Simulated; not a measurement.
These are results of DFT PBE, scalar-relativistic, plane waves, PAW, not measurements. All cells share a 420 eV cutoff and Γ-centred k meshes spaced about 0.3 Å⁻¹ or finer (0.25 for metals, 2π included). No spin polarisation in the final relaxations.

These are static total energies at zero pressure. All come from trial cells, and lower structures may exist.

Task: Which of these relaxed structures of La2Te3 is the lowest in energy?
A. Space group Immm (No. 71), orthorhombic, a = 4.621 Å, b = 6.389 Å, c = 14.421 Å. Around La lie 6 Te at 3.22–3.25 Å; Te on a site of symmetry mmm has 4 La at 3.25 Å; Te on a site of symmetry mm2 is surrounded by 4 La at 3.22 Å.
B. Space group P-4m2 (No. 115), tetragonal, a = 4.470 Å, c = 9.056 Å. La has 7 Te at 3.27–3.37 Å; Te on a site of symmetry 2mm is surrounded by 5 La at 3.29–3.37 Å; Te on a site of symmetry -4m2 is surrounded by 4 La at 3.27 Å.
C. Space group P6/mmm (No. 191), hexagonal, a = 8.383 Å, c = 4.234 Å. La has 6 Te at 3.22 Å; Te has 4 La at 3.22 Å and 6 Te at 4.19–4.23 Å.
D. Space group R-3m (No. 166), trigonal, a = 4.695 Å, c = 33.481 Å. Around La lie 3 Te at 3.12 Å and 3 Te at 3.40 Å; Te on a site of symmetry -3m is surrounded by 6 La at 3.40 Å; Te on a site of symmetry 3m is surrounded by 3 La at 3.12 Å.

Result: B. It has space group P-4m2 (No. 115); the next, A, with space group Immm (No. 71), lies 30 meV/atom higher. Counting Te atoms around La (those within 1.25 times the shortest such distance or 1.15 times the sum of covalent radii), the lowest has La 7 and the next has La 6.

No dispersion correction is applied, so the spacing and binding between layers, chains or molecules are poorly described (R-3m), and this can change margins and order among such cells. These runs have no spin–orbit coupling, which can matter for Te. With atoms moved at random, P-4m2 and R-3m came back. Without a clear test, and held by symmetry: Immm and P6/mmm. Some types were kept out of the candidates beforehand, so the set may lack a known form.

Cost: 8 of the runs behind this (PBE cell relaxation; inputs of 5 atoms) needed 16 to 80 s of wall time each (median 48 s), on one thread of Intel Xeon 6975P-C (Granite Rapids). Launch command: `dft run input.yaml --threads 1 --pin off --max-ram 2560MiB --backend cpu --events-out ev --progress --plain --runs-dir out`. The hosts were shared, and the program was a development build.
